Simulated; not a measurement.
A relaxation computed with an electronic-structure code, from input to last step.

```yaml
crystal:
  lattice:
    - [-6.29750469, 4.19833646, 2.09916823]
    - [6.29750469, 4.19833646, -2.09916823]
    - [-2.09916823, -4.19833646, -6.29750469]
  atoms:
    - { symbol: Ti, position: [0.0929180203, 0.7022625142, 0.8008299107] }
    - { symbol: Ti, position: [0.550052108, 0.8531008588, 0.8971690646] }
    - { symbol: Ti, position: [0.396948724, 0.8020198696, 0.1988921915] }
    - { symbol: Ti, position: [0.4514948228, 0.1487509748, 0.1023570685] }
    - { symbol: Ti, position: [0.4984548404, 0.4987748488, 0.9993426462] }
    - { symbol: Mo, position: [0.6986866734, 0.9000010998, 0.6032469051] }
    - { symbol: Mo, position: [0.346176984, 0.4498076577, 0.298511439] }
    - { symbol: Mo, position: [0.0009470693, 0.0014466758, 0.0012215987] }
    - { symbol: Mo, position: [0.798037579, 0.5993534189, 0.4000666415] }
    - { symbol: Mo, position: [0.8463095579, 0.9454949281, 0.2991322706] }
    - { symbol: Hf, position: [0.1511229988, 0.0456774137, 0.7024037759] }
    - { symbol: Hf, position: [0.1983433827, 0.3966308861, 0.5970439009] }
    - { symbol: Hf, position: [0.2456709204, 0.7529598301, 0.4970152778] }
    - { symbol: Hf, position: [0.6492217386, 0.5480818396, 0.6961199211] }
    - { symbol: Hf, position: [0.9049503446, 0.2993053052, 0.1981162573] }
    - { symbol: Ta, position: [0.0486262776, 0.3487553622, 0.8970590019] }
    - { symbol: Ta, position: [0.5953300471, 0.2009447124, 0.7975733383] }
    - { symbol: Ta, position: [0.2989209162, 0.0953356743, 0.3981311491] }
    - { symbol: Ta, position: [0.7493164254, 0.2489833027, 0.5015409022] }
    - { symbol: Ta, position: [0.9511218697, 0.6487080606, 0.1001464803] }
  symmetry: { detect: false }
basis:
  ecutwfc: 420
kpoints:
  mp_grid: { grid: [2, 2, 2], shift: [0.5, 0.5, 0.5] }
hamiltonian:
  xc: pbe
scf:
  occupations: { method: gaussian, width: 0.1 }
  lower_state_search: "off"
output:
  forces: true
  stress: true
  eigenvalues: true
relax:
  adjacent_minimum: "off"
  f_tol: 0.04
  max_steps: 50
  cell: { stress_tol: 0.3 }
```

```bash
dft run input.yaml --threads 4 --pin off --max-ram 9216MiB --backend cpu --events-out ev --progress --plain --runs-dir out
```

All numbers below come from DFT PBE, scalar-relativistic, plane waves, PAW.

Of 12 frames 10 are shown, positions in Å and forces in eV/Å; the SCF threshold varies from step to step. Steps run on the plane waves of an earlier cell, with a Pulay correction in the pressure. The basis is chosen afresh for the last frame, the zero of the energies, and can be on the way; energy and pressure step there, also at an unchanged geometry.

```xyz
20
Lattice="-6.2975 4.1983 2.0992 6.2975 4.1983 -2.0992 -2.0992 -4.1983 -6.2975" Properties=species:S:1:pos:R:3:forces:R:3 pbc="T T T" step=1 free_energy_over_end_meV_per_atom=249.03 pressure_GPa=0.13
Ti    2.1563   -0.0237   -6.3223   -0.7410    0.1060   -0.3150
Ti    0.0251    2.1243   -6.2861    0.0480   -0.1690   -0.2000
Ti    2.1334    4.1987   -2.1028   -0.3720    0.2430    0.3820
Ti   -2.1214    2.0903   -0.0091    0.0630    0.0070   -0.1210
Ti   -2.0958   -0.0089   -6.2940   -0.2360    0.0150   -0.5290
Mo    0.0015    4.1792   -4.2215    0.3150    0.0040    0.0520
Mo    0.0260    2.0886   -2.0974   -0.2320    0.6840    0.6440
Mo    0.0006    0.0049   -0.0087   -0.2870   -0.0730   -0.2210
Mo   -2.0910    4.1871   -2.1023    0.0670   -0.3670    0.3140
Mo   -0.0033    6.2667   -2.0920    0.1460   -0.4520    0.4910
Hf   -2.1385   -2.1227   -4.2020    0.4920   -0.4840   -0.5320
Hf   -0.0046   -0.0087   -4.1761    0.0500    0.0190   -0.5300
Hf    2.1513    2.1060   -4.1948   -0.7440    0.0030   -0.1180
Hf   -2.0982    2.1041   -4.1715    0.2490    0.5510   -0.2930
Hf   -4.2299    4.2241    0.0237    0.2400   -0.7600    0.3970
Ta    0.0070   -2.0978   -6.2793    0.1870    0.2580   -0.2330
Ta   -4.1579   -0.0055   -4.1948   -0.1780    0.0510   -0.3130
Ta   -2.1178   -0.0163   -2.0799    0.4750    0.5750    0.7070
Ta   -4.2037    2.0856   -2.1082   -0.1090   -0.1910    0.2640
Ta   -2.1147    6.2962    0.0041    0.5660   -0.0190    0.1560
20
Lattice="-6.2288 4.2763 2.0836 6.2285 4.2692 -2.0700 -2.0830 -4.2829 -6.2577" Properties=species:S:1:pos:R:3:forces:R:3 pbc="T T T" step=2 free_energy_over_end_meV_per_atom=224.25 pressure_GPa=0.01
Ti    1.9714   -0.0051   -6.3394    0.4180    0.1260    0.0430
Ti    0.0199    2.1212   -6.2710    0.0830   -0.2870   -0.0930
Ti    2.0378    4.3162   -2.0038    0.0660    0.0090   -0.3020
Ti   -2.0893    2.1258   -0.0123   -0.1280    0.0230    0.4320
Ti   -2.1307   -0.0181   -6.3315    0.1430   -0.0350    0.2590
Mo    0.0747    4.2512   -4.1887    0.0650    0.2760   -0.6210
Mo   -0.0059    2.2561   -1.9448    0.0880   -0.3100    0.0640
Mo   -0.0383   -0.0076   -0.0521    0.2940    0.0970   -0.0270
Mo   -2.1073    4.1889   -2.0301   -0.5470    0.2270    0.1820
Mo    0.0055    6.2726   -1.9748   -0.2510    0.1470   -0.0090
Hf   -2.0184   -2.2843   -4.2744   -0.0400   -0.0570    0.6670
Hf   -0.0136   -0.0070   -4.2258   -0.2320   -0.2570    0.2270
Hf    2.0024    2.1455   -4.1652    0.5550    0.1690    0.4170
Hf   -2.0270    2.2777   -4.1984    0.1470   -0.0020    0.5150
Hf   -4.1585    4.1443    0.1051   -0.3760    0.6360   -0.5210
Ta    0.0524   -2.1067   -6.3030    0.1230   -0.0010   -0.3050
Ta   -4.0984   -0.0081   -4.2235    0.7650   -0.1120    0.4780
Ta   -2.0075    0.0956   -1.9346   -0.0740   -0.3530   -0.5560
Ta   -4.1850    2.0746   -2.0489   -0.3750   -0.1180   -0.3460
Ta   -2.0012    6.4055    0.0284   -0.7230   -0.1800   -0.5050
20
Lattice="-5.9564 4.5036 2.1120 5.9085 4.4328 -2.1142 -1.9199 -4.4546 -6.2373" Properties=species:S:1:pos:R:3:forces:R:3 pbc="T T T" step=3 free_energy_over_end_meV_per_atom=165.25 pressure_GPa=-0.03
Ti    1.9751    0.0257   -6.3748    0.4270   -0.0940   -0.0540
Ti    0.0176    2.1506   -6.3415   -0.2020   -0.1090   -0.0710
Ti    1.9088    4.5018   -2.0927    0.0950   -0.1680   -0.1260
Ti   -2.0120    2.2358    0.0203    0.0640    0.0710    0.1020
Ti   -2.0164   -0.0212   -6.3579   -0.3140   -0.0080    0.1540
Mo    0.1000    4.4891   -4.3406   -0.2980    0.0610   -0.4160
Mo   -0.0091    2.3662   -1.9272    0.1260   -0.5610   -0.1260
Mo    0.0085    0.0105    0.0390    0.2410   -0.1280    0.1270
Mo   -2.1655    4.4017   -2.0008   -0.0500    0.3630    0.0970
Mo   -0.0664    6.5375   -1.9522    0.0300    0.5700   -0.2240
Hf   -1.8019   -2.3847   -4.1753    0.3290    0.3500    0.5710
Hf   -0.0046   -0.0011   -4.2794    0.0620   -0.0470    0.1100
Hf    1.8926    2.2928   -4.1511   -0.0450   -0.2040    0.1880
Hf   -1.8514    2.4276   -4.0708    0.2420   -0.3870    0.4350
Hf   -4.0183    4.3872    0.1433   -0.4870    0.4890   -0.2990
Ta    0.1020   -2.1184   -6.3991    0.0930   -0.2820    0.0650
Ta   -3.7459   -0.0023   -4.1700    0.1350    0.0860    0.0750
Ta   -1.8364    0.1062   -1.8971   -0.0060   -0.3360   -0.3620
Ta   -4.1012    2.1460   -2.0111   -0.3410    0.3330   -0.2290
Ta   -1.9201    6.6785    0.0045   -0.1020    0.0010   -0.0170
20
Lattice="-5.4293 4.6981 2.1869 5.3702 4.6204 -2.2088 -1.7379 -4.6280 -6.4851" Properties=species:S:1:pos:R:3:forces:R:3 pbc="T T T" step=5 free_energy_over_end_meV_per_atom=78.45 pressure_GPa=0.72
Ti    1.9810    0.0018   -6.6152    0.1980   -0.0720   -0.0290
Ti   -0.0677    2.2438   -6.6634   -0.1170    0.3160    0.0230
Ti    1.7341    4.6344   -2.2262   -0.2190    0.1830    0.4060
Ti   -1.7792    2.3059    0.0443    0.0520   -0.1020   -0.2890
Ti   -1.9389   -0.0293   -6.6235   -0.5870    0.1120   -0.5700
Mo   -0.0136    4.7148   -4.5404    0.0220   -0.2240    0.9580
Mo    0.0143    2.3377   -2.0278   -0.0300    0.5170    0.0830
Mo    0.0562   -0.0320    0.0950   -0.1000    0.1940    0.0800
Mo   -1.9007    4.6848   -2.1407    0.7530   -0.2640   -0.0390
Mo   -0.0497    7.0077   -2.0924    0.1670   -0.7200    0.0940
Hf   -1.6164   -2.3521   -4.1587    0.1200   -0.0990   -0.7400
Hf   -0.0102   -0.0034   -4.5497    0.0010   -0.0270   -0.6120
Hf    1.6960    2.4198   -4.3134   -0.4820   -0.2560   -0.1660
Hf   -1.6505    2.3996   -4.1014   -0.3860    0.1130   -0.7800
Hf   -3.7511    4.7209    0.0243    0.7380   -0.4520    0.4500
Ta    0.0982   -2.2520   -6.6205   -0.1890   -0.1520    0.4920
Ta   -3.4266    0.0021   -4.2916   -0.6420    0.0700   -0.1830
Ta   -1.6612    0.0200   -2.0911   -0.0900    0.4230    0.5560
Ta   -3.7731    2.2919   -2.0827    0.2920    0.0780    0.1060
Ta   -1.7810    7.0028   -0.0227    0.4990    0.3600    0.1580
20
Lattice="-5.0863 4.6851 2.2610 5.0826 4.6944 -2.2905 -1.6798 -4.6668 -6.7728" Properties=species:S:1:pos:R:3:forces:R:3 pbc="T T T" step=6 free_energy_over_end_meV_per_atom=22.33 pressure_GPa=0.73
Ti    1.8836    0.0357   -6.9176   -0.2030   -0.2200    0.0030
Ti   -0.1052    2.3382   -6.9451    0.1590    0.0780    0.1130
Ti    1.5887    4.6825   -2.2798    0.2570    0.1010    0.1860
Ti   -1.5767    2.2031    0.0407   -0.2390    0.0280   -0.4570
Ti   -1.9599   -0.0205   -6.9012   -0.1290    0.2010   -0.1990
Mo   -0.0042    4.7305   -4.6078    0.3920   -0.0090    0.2570
Mo   -0.0150    2.3881   -2.1431    0.0020    0.0500   -0.1590
Mo    0.1101   -0.0191    0.0892   -0.5740    0.1380    0.2110
Mo   -1.6565    4.6920   -2.2924    0.2780   -0.2010    0.0550
Mo    0.0019    7.0354   -2.1993   -0.0390   -0.2800   -0.2560
Hf   -1.5479   -2.3553   -4.3523   -0.0820   -0.1230   -0.4960
Hf   -0.0202   -0.0176   -4.8136   -0.1010   -0.0560   -0.3810
Hf    1.5873    2.4175   -4.5082    0.0120    0.1680    0.1430
Hf   -1.6081    2.3669   -4.3630   -0.4150   -0.0040   -0.4450
Hf   -3.4565    4.7028   -0.0278    0.6620   -0.1050    0.3780
Ta    0.0460   -2.3022   -6.8586   -0.0710    0.0130    0.0710
Ta   -3.3167   -0.0203   -4.4552   -0.4380    0.1330    0.3630
Ta   -1.5635    0.0224   -2.2115   -0.3610    0.3090    0.4660
Ta   -3.4819    2.3008   -2.1602    0.4600   -0.3890   -0.0200
Ta   -1.6441    7.1307   -0.0363    0.4300    0.1660    0.1700
20
Lattice="-4.9932 4.6167 2.3122 5.0206 4.6752 -2.3468 -1.6641 -4.6268 -6.9155" Properties=species:S:1:pos:R:3:forces:R:3 pbc="T T T" step=7 free_energy_over_end_meV_per_atom=9.25 pressure_GPa=1.08
Ti    1.8359   -0.0333   -7.0974   -0.1080    0.2950    0.1840
Ti   -0.0575    2.3234   -7.0802   -0.0150    0.1410    0.0450
Ti    1.7029    4.7283   -2.2172   -0.5600   -0.2520   -0.6390
Ti   -1.5492    2.1849   -0.0434    0.1980    0.0170   -0.1890
Ti   -1.9306   -0.0036   -7.0188    0.0420    0.2080   -0.0980
Mo    0.0535    4.6757   -4.6421    0.0420    0.1130    0.0430
Mo   -0.0308    2.3931   -2.2467   -0.0100   -0.0240    0.2330
Mo    0.0311    0.0084    0.1051   -0.0610   -0.0380   -0.3320
Mo   -1.5275    4.6060   -2.3663   -0.0600   -0.0080    0.2200
Mo    0.0414    6.9649   -2.2831   -0.0050   -0.1460    0.0080
Hf   -1.5776   -2.3554   -4.5043   -0.1050   -0.0220   -0.0130
Hf   -0.0162   -0.0293   -4.9799    0.1200   -0.0520    0.2350
Hf    1.5908    2.3979   -4.5539    0.0160    0.0700   -0.0990
Hf   -1.6463    2.3204   -4.5287    0.2870   -0.0550   -0.0260
Hf   -3.3493    4.6459    0.0132    0.0660   -0.0820   -0.1250
Ta    0.0007   -2.2877   -7.0101    0.0140   -0.0460    0.1280
Ta   -3.3270   -0.0123   -4.4713   -0.2880   -0.1500    0.1530
Ta   -1.5837    0.0287   -2.2440    0.2040   -0.0140    0.1670
Ta   -3.3859    2.2241   -2.2159   -0.1320    0.1020    0.1030
Ta   -1.5636    7.0996   -0.0321    0.3520   -0.0550    0.0020
20
Lattice="-5.0239 4.6583 2.3524 5.0229 4.6548 -2.3485 -1.6432 -4.6592 -6.9612" Properties=species:S:1:pos:R:3:forces:R:3 pbc="T T T" step=8 free_energy_over_end_meV_per_atom=4.29 pressure_GPa=-0.19
Ti    1.7722   -0.0376   -7.1603   -0.0420   -0.0630    0.0250
Ti   -0.0486    2.3394   -7.1221    0.0240   -0.0930    0.2130
Ti    1.6002    4.6775   -2.3605    0.1590   -0.1330    0.2950
Ti   -1.5283    2.1728   -0.0793    0.0450    0.1280    0.0180
Ti   -1.8670    0.0085   -7.0708    0.0020   -0.0780    0.2170
Mo    0.0032    4.6814   -4.6372    0.2660   -0.0730    0.0460
Mo   -0.0107    2.3692   -2.2308   -0.0900    0.0480   -0.0030
Mo    0.0456    0.0041    0.0872   -0.0740    0.0100   -0.0970
Mo   -1.5804    4.6153   -2.3167    0.1360   -0.0520   -0.0170
Mo    0.0156    6.9530   -2.2660   -0.0650    0.0110   -0.1010
Hf   -1.6065   -2.3860   -4.5271   -0.0450    0.1300   -0.1190
Hf    0.0032   -0.0502   -4.9259    0.0430   -0.1690   -0.0520
Hf    1.6073    2.3968   -4.5571   -0.0690    0.0280   -0.0240
Hf   -1.6227    2.3306   -4.5048   -0.1090    0.0570   -0.1640
Hf   -3.3145    4.6522    0.0411   -0.0370   -0.0570   -0.0250
Ta    0.0158   -2.3365   -7.0271    0.0670    0.2470    0.0270
Ta   -3.3370   -0.0173   -4.4395    0.0820    0.0020   -0.1020
Ta   -1.5444    0.0399   -2.2392   -0.1110   -0.1720   -0.0470
Ta   -3.4141    2.2215   -2.1957   -0.0950    0.2050    0.0530
Ta   -1.5385    7.1228    0.0226   -0.0870    0.0220   -0.1430
20
Lattice="-5.0056 4.6525 2.3477 5.0038 4.6470 -2.3419 -1.6488 -4.6537 -6.9816" Properties=species:S:1:pos:R:3:forces:R:3 pbc="T T T" step=10 free_energy_over_end_meV_per_atom=1.89 pressure_GPa=0.03
Ti    1.7648   -0.0504   -7.1899   -0.0150    0.0370    0.0200
Ti   -0.0523    2.3224   -7.1083   -0.0060   -0.0080    0.0300
Ti    1.6130    4.6561   -2.3227   -0.0150    0.0010    0.0130
Ti   -1.5181    2.1740   -0.0935    0.0270    0.0240    0.0340
Ti   -1.8795   -0.0019   -7.0353    0.0460   -0.0190    0.0200
Mo    0.0202    4.6793   -4.6373    0.0220   -0.0140    0.0110
Mo   -0.0323    2.3803   -2.2399    0.0170   -0.0150    0.0230
Mo    0.0372    0.0048    0.0645   -0.0320    0.0090   -0.0280
Mo   -1.5598    4.6091   -2.3222    0.0250   -0.0220   -0.0140
Mo    0.0015    6.9308   -2.2758   -0.0020   -0.0050   -0.0200
Hf   -1.6281   -2.3716   -4.5650   -0.0020   -0.0020   -0.0180
Hf    0.0115   -0.0622   -4.9474    0.0160    0.0170    0.0260
Hf    1.5843    2.3975   -4.5621   -0.0230   -0.0050   -0.0230
Hf   -1.6338    2.3363   -4.5404    0.0390   -0.0190    0.0010
Hf   -3.3176    4.6325    0.0345   -0.0020    0.0110   -0.0060
Ta    0.0045   -2.3138   -7.0489    0.0200    0.0120   -0.0060
Ta   -3.3339   -0.0073   -4.4540   -0.0370   -0.0260   -0.0230
Ta   -1.5559    0.0259   -2.2528   -0.0410    0.0190   -0.0090
Ta   -3.4041    2.2365   -2.1962   -0.0200    0.0060    0.0190
Ta   -1.5343    7.1048   -0.0022   -0.0180   -0.0020   -0.0500
20
Lattice="-4.9979 4.6574 2.3402 4.9949 4.6513 -2.3369 -1.6539 -4.6561 -6.9871" Properties=species:S:1:pos:R:3:forces:R:3 pbc="T T T" step=11 free_energy_over_end_meV_per_atom=1.79 pressure_GPa=-0.07
Ti    1.7522   -0.0414   -7.1902   -0.0060   -0.0160   -0.0130
Ti   -0.0653    2.3259   -7.1109    0.0030    0.0100    0.0040
Ti    1.6057    4.6608   -2.3203    0.0200    0.0070   -0.0040
Ti   -1.5108    2.1824   -0.0896   -0.0150   -0.0130   -0.0110
Ti   -1.8704   -0.0004   -7.0375   -0.0180    0.0160    0.0060
Mo    0.0132    4.6820   -4.6385   -0.0110   -0.0020    0.0030
Mo   -0.0322    2.3810   -2.2401   -0.0200    0.0150   -0.0060
Mo    0.0279    0.0073    0.0593    0.0190   -0.0040    0.0000
Mo   -1.5514    4.6111   -2.3303   -0.0140   -0.0030    0.0050
Mo   -0.0013    6.9388   -2.2819   -0.0280    0.0000    0.0070
Hf   -1.6280   -2.3739   -4.5718   -0.0130    0.0000   -0.0010
Hf    0.0105   -0.0624   -4.9421    0.0190   -0.0060    0.0120
Hf    1.5737    2.4012   -4.5677   -0.0010    0.0120   -0.0070
Hf   -1.6394    2.3359   -4.5482   -0.0050    0.0190   -0.0080
Hf   -3.3117    4.6405    0.0260   -0.0080   -0.0040    0.0210
Ta    0.0028   -2.3136   -7.0520   -0.0150   -0.0100   -0.0160
Ta   -3.3428   -0.0118   -4.4649    0.0230    0.0150    0.0050
Ta   -1.5675    0.0327   -2.2587    0.0330   -0.0320    0.0010
Ta   -3.4042    2.2364   -2.1976    0.0010    0.0190   -0.0080
Ta   -1.5365    7.1148   -0.0167    0.0370   -0.0230    0.0090
20
Lattice="-4.9979 4.6574 2.3402 4.9949 4.6513 -2.3369 -1.6539 -4.6561 -6.9871" Properties=species:S:1:pos:R:3:forces:R:3 pbc="T T T" step=12 free_energy_over_end_meV_per_atom=0.00 pressure_GPa=0.11
Ti    1.7522   -0.0414   -7.1902   -0.0060   -0.0170   -0.0140
Ti   -0.0653    2.3259   -7.1109    0.0030    0.0100    0.0040
Ti    1.6057    4.6608   -2.3203    0.0200    0.0070   -0.0050
Ti   -1.5108    2.1824   -0.0896   -0.0150   -0.0150   -0.0110
Ti   -1.8704   -0.0004   -7.0375   -0.0180    0.0160    0.0060
Mo    0.0132    4.6820   -4.6385   -0.0110   -0.0010    0.0030
Mo   -0.0322    2.3810   -2.2401   -0.0200    0.0150   -0.0060
Mo    0.0279    0.0073    0.0593    0.0200   -0.0040    0.0010
Mo   -1.5514    4.6111   -2.3303   -0.0140   -0.0030    0.0030
Mo   -0.0013    6.9388   -2.2819   -0.0280    0.0000    0.0070
Hf   -1.6280   -2.3739   -4.5718   -0.0130    0.0000   -0.0010
Hf    0.0105   -0.0624   -4.9421    0.0190   -0.0060    0.0130
Hf    1.5737    2.4012   -4.5677    0.0000    0.0130   -0.0070
Hf   -1.6394    2.3359   -4.5482   -0.0060    0.0190   -0.0080
Hf   -3.3117    4.6405    0.0260   -0.0080   -0.0050    0.0220
Ta    0.0028   -2.3136   -7.0520   -0.0150   -0.0110   -0.0160
Ta   -3.3428   -0.0118   -4.4649    0.0240    0.0160    0.0050
Ta   -1.5675    0.0327   -2.2587    0.0320   -0.0320    0.0000
Ta   -3.4042    2.2364   -2.1976    0.0010    0.0190   -0.0070
Ta   -1.5365    7.1148   -0.0167    0.0360   -0.0220    0.0100
```

Time: 4.5 min on 4 threads of Arm Neoverse V2, on a shared host, peak memory 1.7 GiB.

The k mesh is coarse. Spin–orbit coupling is left out, which can shift energies with elements as heavy as these. Spin polarisation was left out, and a magnetic state may lie lower.